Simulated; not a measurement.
# How far is this SiB₃ from the hull?

These are results of DFT PBE, scalar-relativistic, plane waves, PAW, not measurements. All cells share a 420 eV cutoff and Γ-centred k meshes spaced about 0.3 Å⁻¹ or finer (0.25 for metals, 2π included). No spin polarisation.

Energies over the elements count from the elements' standard structures at the same level, with no fitted energy shifts.

Temperature and zero-point effects are left out.

The competitors are the elements and 2 reference phases of this chemical system (from databases or known types: SiB3, SiB6), relaxed at the same level; other known phases may be missing.

The candidate was reached from: a cell proposed by chemical analogy.

```yaml
crystal:
  lattice:
    - [3.13337, 1.80905, 4.35142]
    - [-3.13337, 1.80905, 4.35142]
    - [0.00000, -3.61811, 4.35142]
  atoms:
    - { symbol: Si, position: [0.41252, 0.41252, 0.41252] }
    - { symbol: Si, position: [0.58748, 0.58748, 0.58748] }
    - { symbol: Si, position: [0.19852, 0.19852, 0.19852] }
    - { symbol: Si, position: [0.80148, 0.80148, 0.80148] }
    - { symbol: B, position: [0.05102, 0.05102, 0.60393] }
    - { symbol: B, position: [0.05102, 0.60393, 0.05102] }
    - { symbol: B, position: [0.60393, 0.05102, 0.05102] }
    - { symbol: B, position: [0.19059, 0.72973, 0.19059] }
    - { symbol: B, position: [0.19059, 0.19059, 0.72973] }
    - { symbol: B, position: [0.72973, 0.19059, 0.19059] }
    - { symbol: B, position: [0.94898, 0.39608, 0.94898] }
    - { symbol: B, position: [0.94898, 0.94898, 0.39608] }
    - { symbol: B, position: [0.39608, 0.94898, 0.94898] }
    - { symbol: B, position: [0.27027, 0.80941, 0.80941] }
    - { symbol: B, position: [0.80941, 0.27027, 0.80941] }
    - { symbol: B, position: [0.80941, 0.80941, 0.27027] }
```

**Question.** Is it stable, and against what?

**Answer.** Not the lowest form: another structure of the same formula lies lower. Its formation energy is 0.301 eV/atom. The lowest competing phase at this composition is this:

| phase | space group | source | share of atoms | ΔE_f (eV/atom) |
| --- | --- | --- | --- | --- |
| SiB3 | Imma (No. 74) | Materials Project | 1.0000 | -0.040 |

The candidate lies 0.34 eV/atom above this phase. The candidate matches no cell in the subsets of the Crystallography Open Database and the Materials Project at hand. The margin is far too high for a likely synthesis. It holds Si–Si pairs (shortest 2.28 Å) and B–B bonds in all directions (shortest 1.76 Å).
